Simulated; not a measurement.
Method: DFT PBE, scalar-relativistic, plane waves, PAW. All cells share a 420 eV cutoff and Γ-centred k meshes spaced about 0.3 Å⁻¹ or finer (0.25 for metals, 2π included). Collinear spin where magnetic atoms keep a moment.

Temperature and zero-point effects are left out.

Two relaxed structures of PdRhF3:

1. (ferromagnetic moments up to 0.5 μB)

```cif
data_structure
_symmetry_space_group_name_H-M 'P4/mmm'
_symmetry_Int_Tables_number 123
_cell_length_a 3.8560
_cell_length_b 3.8560
_cell_length_c 5.2677
_cell_angle_alpha 90.000
_cell_angle_beta 90.000
_cell_angle_gamma 90.000
_cell_volume 78.32
loop_
_atom_site_label
_atom_site_type_symbol
_atom_site_symmetry_multiplicity
_atom_site_Wyckoff_symbol
_atom_site_fract_x
_atom_site_fract_y
_atom_site_fract_z
_atom_site_occupancy
Pd1 Pd 1 b 0.00000 0.00000 0.50000 1
Rh1 Rh 1 a 0.00000 0.00000 0.00000 1
F1 F 1 d 0.50000 0.50000 0.50000 1
F2 F 2 f 0.00000 0.50000 0.00000 1
```

2. (ferromagnetic moments up to 1.0 μB)

```cif
data_structure
_symmetry_space_group_name_H-M 'P4/mmm'
_symmetry_Int_Tables_number 123
_cell_length_a 3.1113
_cell_length_b 3.1113
_cell_length_c 8.2036
_cell_angle_alpha 90.000
_cell_angle_beta 90.000
_cell_angle_gamma 90.000
_cell_volume 79.41
loop_
_atom_site_label
_atom_site_type_symbol
_atom_site_symmetry_multiplicity
_atom_site_Wyckoff_symbol
_atom_site_fract_x
_atom_site_fract_y
_atom_site_fract_z
_atom_site_occupancy
Pd1 Pd 1 b 0.00000 0.00000 0.50000 1
Rh1 Rh 1 a 0.00000 0.00000 0.00000 1
F1 F 2 g 0.00000 0.00000 0.23577 1
F2 F 1 d 0.50000 0.50000 0.50000 1
```

Question: Which is lower in energy, and by how much?

Answer: Cell 2 is lower, by 26 meV/atom. Cell 1 has space group P4/mmm (No. 123), 15.7 Å³/atom and no gap on its mesh; cell 2 has space group P4/mmm (No. 123), 15.9 Å³/atom and no gap. Counting F atoms around Pd and Rh (those within 1.25 times the shortest such distance or 1.15 times the sum of covalent radii; a plus sign parts nearer from farther groups; the shortest distance is added where it is long for a bond), cell 1 has Pd 4+8 from 2.7 Å, Rh 4 and cell 2 has Pd 6, Rh 2. Both come from trial cells of a structure search, whose lowest cell (P6/mmm, 14.1 Å³/atom) lies 110 meV/atom below the lower of the two.

For metals, differences of a few meV/atom aren't resolved. The magnetic state reached may not be the lowest. Cells relaxed within their symmetry can be saddle points. Some types were kept out of the candidates beforehand, so the set may lack a known form.

Cost: 3 of the runs behind this (PBE cell relaxation; inputs of 5 to 10 atoms) took 2.3 to 14 min of wall time each, on one thread of Arm Neoverse V1. Launch command: `dft run input.yaml --threads 1 --pin off --max-ram 2560MiB --backend cpu --events-out ev --progress --plain --runs-dir out`. The hosts were shared with other jobs. The program was a development build.
